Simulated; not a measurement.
Theory: DFT PBE, scalar-relativistic, plane waves, PAW. Settings: cutoff 420 eV, Γ-centred meshes spaced at most about 0.3 Å⁻¹, and about 0.25 Å⁻¹ or finer for metals (2π included), Gaussian smearing. No spin polarisation.

All energies are static (0 K, no zero-point motion).

Two relaxed structures of Ti₄Bi₂Te:

A.

```yaml
crystal:
  lattice:
    - [5.74623, 0.00000, 0.00000]
    - [-2.87311, 4.97638, 0.00000]
    - [0.00000, 0.00000, 5.14958]
  atoms:
    - { symbol: Ti, position: [0.50000, 0.00000, 0.50000] }
    - { symbol: Ti, position: [0.00000, 0.50000, 0.50000] }
    - { symbol: Ti, position: [0.50000, 0.50000, 0.50000] }
    - { symbol: Ti, position: [0.00000, 0.00000, 0.00000] }
    - { symbol: Bi, position: [0.33333, 0.66667, 0.00000] }
    - { symbol: Bi, position: [0.66667, 0.33333, 0.00000] }
    - { symbol: Te, position: [0.00000, 0.00000, 0.50000] }
```

B.

```yaml
crystal:
  lattice:
    - [-4.17961, 4.17961, 4.20776]
    - [4.17961, -4.17961, 4.20776]
    - [4.17961, 4.17961, -4.20776]
  atoms:
    - { symbol: Ti, position: [0.80106, 0.54419, 0.90690] }
    - { symbol: Ti, position: [0.63728, 0.89415, 0.09310] }
    - { symbol: Ti, position: [0.29419, 0.05106, 0.40690] }
    - { symbol: Ti, position: [0.10585, 0.19894, 0.74313] }
    - { symbol: Ti, position: [0.64415, 0.88728, 0.59310] }
    - { symbol: Ti, position: [0.94894, 0.35585, 0.24313] }
    - { symbol: Ti, position: [0.11272, 0.70581, 0.75687] }
    - { symbol: Ti, position: [0.45581, 0.36272, 0.25687] }
    - { symbol: Bi, position: [0.25919, 0.62500, 0.13419] }
    - { symbol: Bi, position: [0.37500, 0.50919, 0.63419] }
    - { symbol: Bi, position: [0.49081, 0.12500, 0.86581] }
    - { symbol: Bi, position: [0.87500, 0.74081, 0.36581] }
    - { symbol: Te, position: [0.75000, 0.25000, 0.50000] }
    - { symbol: Te, position: [0.00000, 0.00000, 0.00000] }
```

Question: Which form is favoured at zero pressure, and by what margin per atom?

Answer: B is lower, by 113 meV/atom. A has space group P6/mmm (No. 191), 21.0 Å³/atom and no gap on its mesh; B has space group I-42d (No. 122), 21.0 Å³/atom and no gap. In A, around Ti on a site of symmetry mmm lie 4 Ti at 2.87 Å, 2 Te at 2.87 Å and 4 Bi at 3.06 Å; Bi has 6 Ti at 3.06 Å, 3 Ti at 3.32 Å and 3 Bi at 3.32 Å; Te has 2 Ti at 2.57 Å and 6 Ti at 2.87 Å; 1 more site not described. In B, Ti is surrounded by 2 Te at 2.81–2.86 Å, 1 Ti at 2.91 Å, 4 Bi at 2.92–2.98 Å and 2 Ti at 3.23 Å; Bi is surrounded by 8 Ti at 2.92–2.98 Å; around Te lie 8 Ti at 2.81–2.86 Å. Both come from invented guesses.

These runs have no spin–orbit coupling, which can matter for Bi and Te. Cells relaxed within their symmetry can be saddle points.
